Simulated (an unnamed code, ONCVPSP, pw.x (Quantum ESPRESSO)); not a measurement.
Equation-of-state test of one ONCV potential (Br (Z = 35))

| Property | Result |
| --- | --- |
| Element | Br (Z = 35) |
| Generator | ONCVPSP 4.0.1.1 (patched build) |
| Type | optimised norm-conserving Vanderbilt (ONCV) |
| Functional | PBEsol |
| Relativity | scalar-relativistic |
| Frozen core | [Ar] 3d10 |
| Valence charge | 7 |
| Reference configuration | 4s1.5 4p5.5 |
| Partial waves | 4s: rc 1.35 bohr, ncon 4, nbas 8, qcut 5.3 1/bohr, 2 projectors, debl 0.4 Ha; 4p: rc 1.30 bohr, ncon 3, nbas 7, qcut 5.5 1/bohr, 2 projectors, debl 0.9 Ha; d scattering state at 0.19 Ha: rc 1.30 bohr, ncon 4, nbas 8, qcut 8.4 1/bohr, 2 projectors, debl 1.2 Ha |
| Local potential | polynomial inside 0.90 bohr (lpopt 4, dvloc0 0 Ha) |
| Core correction | Teter function, fcfact 2, rcfact 1.35 |

In the s channel the program set the typed energies aside and used -0.755, 0.250 Ha.

Atomic tests: cutoffs needed: 13 Ha and 26 Ha (the cutoffs (Ha) at which the residual kinetic energy of the hardest occupied pseudo-wave falls to 1 and 0.1 mHa per electron); ghost test: ghosts flagged at negative energy: d at -59.4 eV; GHOST(+) flagged for s at 35.9 eV, p at 132.7 eV; a true bound ghost makes a file unfit for plane-wave use; largest excitation error: -53 meV (all-electron minus pseudo) for 4s2 4p2, out of 4 test configurations.

Crystal test: bcc Br in pw.x 7.5, no spin, 13³ k-points, Fermi–Dirac smearing 0.01 Ry, cutoffs 65/260 Ry. The reference is all-electron LAPW (unnamed code) with the same functional, mesh and smearing; V0 and B0 come from Birch–Murnaghan fits to the pressures at five volumes. Errors are pseudo minus all-electron; Δ is the rms difference of the E(V) curves that follow from these fits, minima aligned, over ±6 % about the mean V0. Mesh and smearing are coarse, so the numbers serve the comparison and aren't converged zero-temperature values; the lattice is a test structure that the element need not adopt.

| V (Å³/atom) | P all-electron (GPa) | P pseudo (GPa) |
| --- | --- | --- |
| 23.352 | 1.95 | -870.65 |
| 23.966 | 0.77 | -816.70 |
| 24.581 | -0.23 | -770.09 |
| 25.196 | -1.08 | -747.51 |
| 25.810 | -1.80 | -751.42 |

All-electron: a0 = 3.656 Å (V0 = 24.43 Å³/atom), B0 = 38.1 GPa.

Pseudopotential: converged, but broken (pressure over 100 GPa off). The pressure does not cross zero within the volumes sampled, so no fit is given. The generator flags a localised state at positive energy (s at 36 eV). The pseudo pressure rises with volume over part of the range, a mechanical instability. Note: ghosts flagged at negative energy: d at -59.4 eV; GHOST(+) flagged for s at 35.9 eV, p at 132.7 eV. A true bound ghost makes a file unfit for plane-wave use. A pressure error of this size marks a broken potential; the numbers have no physical meaning.

**Question.** At the middle volume, how do free energy and pressure move when the wave cutoff is lowered (ecutrho kept at four times it)?

**Answer.**

| cutoff (Ry) | shift of F (meV/atom) | shift of P (GPa) |
| --- | --- | --- |
| 29 | +3172.4 | +767.49 |
| 39 | +3141.6 | +769.13 |
| 52 | +3128.7 | +768.76 |

The run at the middle volume (84 k-points, 47 iterations) took about 94 s on one core of a shared host (Neoverse-N1, 64 threads, 124 GiB, load 53).
